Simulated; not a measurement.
# Relaxing an invented ZrPtBr structure

Method: DFT PBE, scalar-relativistic, plane waves, PAW. Cutoff 420 eV, Gaussian smearing, Γ-centred meshes. In-plane cell and atoms relax first on a coarse mesh and then on a finer one. In metals the finer mesh still leaves noise of several meV/atom or more. The steps can't lower the symmetry of their start. Collinear spin is switched on along the way, since trial moments persisted in a coarse test.

Recipe of this trial structure of ZrPtBr: Janus sheet modelled on a layer of NbS2, with Zr on the Nb sites and Br on the S sites (top face changed Br to Pt).

Only a and b repeat, and vacuum parts the sheet from its images along c.

```yaml
crystal:
  periodic: [true, true, false]
  lattice:
    - [3.85448, 0.00000, 0.00000]
    - [-1.92724, 3.33808, 0.00000]
    - [0.00000, 0.00000, 18.00000]
  atoms:
    - { symbol: Zr, position: [0.00000, 0.00000, 0.49648] }
    - { symbol: Pt, position: [0.66667, 0.33333, 0.59989] }
    - { symbol: Br, position: [0.66667, 0.33333, 0.40011] }
```

Energies over the elements count from the elements' standard structures at the same level, with no fitted energy shifts. The references include crystalline Br.

Q: Where does the relaxation end?

A: The symmetry stays p3m1 (No. 69). The area per atom shrinks by 13.5 %, from 4.3 to 3.7 Å². The shortest distance goes from 2.82 Å (Zr–Br) to 2.60 Å (Zr–Pt). The energy falls by about 0.32 eV/atom (the start's value is from the coarse mesh). The program sets the height of the box itself, so the height of the cell differs between start and end. In-plane cell: a = 3.584 Å, b = 3.584 Å, γ = 120.0°, thickness 3.55 Å between the outermost nuclei. Zr at height 1.97 Å has 3 Pt at 2.60 Å and 3 Br at 2.86 Å; Pt at height 3.55 Å has 3 Zr at 2.60 Å; Br at height 0.00 Å has 3 Zr at 2.86 Å.

```yaml
crystal:
  periodic: [true, true, false]
  lattice:
    - [3.58406, 0.00000, 0.00000]
    - [-1.79203, 3.10388, 0.00000]
    - [0.00000, 0.00000, 30.99203]
  atoms:
    - { symbol: Zr, position: [0.00000, 0.00000, 0.29394] }
    - { symbol: Pt, position: [0.66667, 0.33333, 0.34496] }
    - { symbol: Br, position: [0.66667, 0.33333, 0.23026] }
```

Q: Give its energy and gap.

A: The energy over the elements is −0.73 eV/atom, the gap on the 12×12×1 mesh of the 3-atom cell is 0 eV (a metal) and the net moment per atom is 0.07 μB. The moment by site is all under 0.1 μB.

A negative formation energy is needed for stability but isn't enough: competing phases decide.

The last run used collinear spin and Gaussian smearing of 0.10 eV. Spin–orbit coupling, which can matter for Pt, is left out. The reference form of Br is held partly by dispersion forces, which this level lacks. The magnetic state reached may not be the lowest. Symmetry constrained the relaxation, so the result can be a saddle point. Site moments count only spheres around the atoms; the net moment includes the space between them.

Wall times with 3 atoms in the input, where recorded: PBE single point, 25 s; PBE cell relaxation (2 runs), 2.6 to 3.9 min each. They ran on one thread of Intel Xeon at 2.7 GHz. Launch command: `dft run input.yaml --threads 1 --pin off --max-ram 2560MiB --backend cpu --events-out ev --progress --plain --runs-dir out`. Each time covers all that its run computed. The hosts were shared, and the program was a development build.
